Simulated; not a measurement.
**Calculated with an electronic-structure code: BaVO$_{3}$, relaxation**

The command:

```bash
dft run input.yaml --threads 2 --pin off --max-ram 4096MiB --backend cpu --events-out ev --progress --plain --runs-dir out
```

The input file (plane waves):

```yaml
crystal:
  lattice:
    - [3.91232405, 0.0, 0.0]
    - [0.0, 3.91232405, 0.0]
    - [0.0, 0.0, 3.91232405]
  atoms:
    - { symbol: V, position: [0.0, 0.0, 0.0], spin: 1.0 }
    - { symbol: O, position: [0.5, 0.0, 0.0] }
    - { symbol: O, position: [0.0, 0.5, 0.0] }
    - { symbol: O, position: [0.0, 0.0, 0.5] }
    - { symbol: Ba, position: [0.5, 0.5, 0.5] }
kpoints:
  mp_grid: { grid: [6, 6, 6], shift: [0, 0, 0] }
magnetization:
  spin_polarized: true
scf:
  occupations: { method: fermi_dirac, width: 0.0261 }
  lower_state_search: "off"
hamiltonian:
  pseudopotentials: { kind: paw }
  xc: pbe
basis:
  ecutwfc: 420
  fft_grid_basis: typed
relax:
  max_steps: 40
  cell: { p_target: 0.0 }
  f_tol: 0.03
output:
  forces: true
  stress: true
  eigenvalues: true
  bader: true
  populations: true
  elf: true
  write_potential: true
  volumetric_format: npy
  dos:
    e_range: [-12, 8]
    de: 0.05
    projected: { site_lists: { Ba: [Ba], O: [O], V: [V] } }
  write_density: true
checkpoint:
  read: saved_state
```

Origin of the cell: a known structure type with other elements, at an estimated volume, so it need not be a known compound.

The saved state is a converged single point of the same cell.

Steps («new basis» is an SCF on plane waves selected anew at the same cell):

```json
{"step": "1", "ΔF (meV/atom)": "0.0", "max force component (eV/Å)": "0.000", "P (GPa)": "4.91", "volume (Å³)": "59.88", "SCF iterations": "39", "step was": "accepted"}
{"step": "2", "ΔF (meV/atom)": "-3.5", "max force component (eV/Å)": "0.000", "P (GPa)": "0.22", "volume (Å³)": "61.37", "SCF iterations": "12", "step was": "accepted"}
{"step": "3", "ΔF (meV/atom)": "-3.5", "max force component (eV/Å)": "0.000", "P (GPa)": "0.01", "volume (Å³)": "61.45", "SCF iterations": "10", "step was": "accepted"}
{"step": "4", "ΔF (meV/atom)": "-4.9", "max force component (eV/Å)": "0.000", "P (GPa)": "0.21", "volume (Å³)": "61.45", "SCF iterations": "7", "step was": "new basis"}
{"step": "5", "ΔF (meV/atom)": "-4.9", "max force component (eV/Å)": "0.000", "P (GPa)": "0.01", "volume (Å³)": "61.52", "SCF iterations": "9", "step was": "accepted"}
{"step": "6", "ΔF (meV/atom)": "-5.0", "max force component (eV/Å)": "0.000", "P (GPa)": "0.01", "volume (Å³)": "61.52", "SCF iterations": "6", "step was": "new basis"}
```

Step 1, with forces in eV/Å:

```xyz
5
Lattice="3.912 0.000 0.000 0.000 3.912 0.000 0.000 0.000 3.912" Properties=species:S:1:pos:R:3:forces:R:3 pbc="T T T" step=1
V     0.000    0.000    0.000    0.000    0.000    0.000
O     1.956    0.000    0.000    0.000    0.000    0.000
O     0.000    1.956    0.000    0.000    0.000    0.000
O     0.000    0.000    1.956    0.000    0.000    0.000
Ba    1.956    1.956    1.956    0.000    0.000    0.000
```

Step 2, with forces in eV/Å:

```xyz
5
Lattice="3.945 0.000 0.000 0.000 3.945 0.000 0.000 0.000 3.945" Properties=species:S:1:pos:R:3:forces:R:3 pbc="T T T" step=2
V     0.000    0.000    0.000    0.000    0.000    0.000
O     1.972    0.000    0.000    0.000    0.000    0.000
O     0.000    1.972    0.000    0.000    0.000    0.000
O     0.000    0.000    1.972    0.000    0.000    0.000
Ba    1.972    1.972    1.972    0.000    0.000    0.000
```

Step 4, with forces in eV/Å:

```xyz
5
Lattice="3.946 0.000 0.000 0.000 3.946 0.000 0.000 0.000 3.946" Properties=species:S:1:pos:R:3:forces:R:3 pbc="T T T" step=4
V     0.000    0.000    0.000    0.000    0.000    0.000
O     1.973    0.000    0.000    0.000    0.000    0.000
O     0.000    1.973    0.000    0.000    0.000    0.000
O     0.000    0.000    1.973    0.000    0.000    0.000
Ba    1.973    1.973    1.973    0.000    0.000    0.000
```

Step 6, with forces in eV/Å:

```xyz
5
Lattice="3.948 0.000 0.000 0.000 3.948 0.000 0.000 0.000 3.948" Properties=species:S:1:pos:R:3:forces:R:3 pbc="T T T" step=6
V     0.000    0.000    0.000    0.000    0.000    0.000
O     1.974    0.000    0.000    0.000    0.000    0.000
O     0.000    1.974    0.000    0.000    0.000    0.000
O     0.000    0.000    1.974    0.000    0.000    0.000
Ba    1.974    1.974    1.974    0.000    0.000    0.000
```

- Free energy lowered by: 5.0 meV/atom
- Volume change: 2.73 %
- Final pressure: 0.01 GPa
- Relaxation steps listed: 6

Caveats: a starting moment was lost; no moments, though an odd count or open d shells may carry them; the electronic state may be unstable; the relaxation held the start's symmetry, so the end may be a saddle point; the program can leave such a cell on a higher state.

It ran for 56 s on 2 threads of Arm Neoverse V1, with other jobs on the host, peak memory 0.39 GiB, from a saved density.
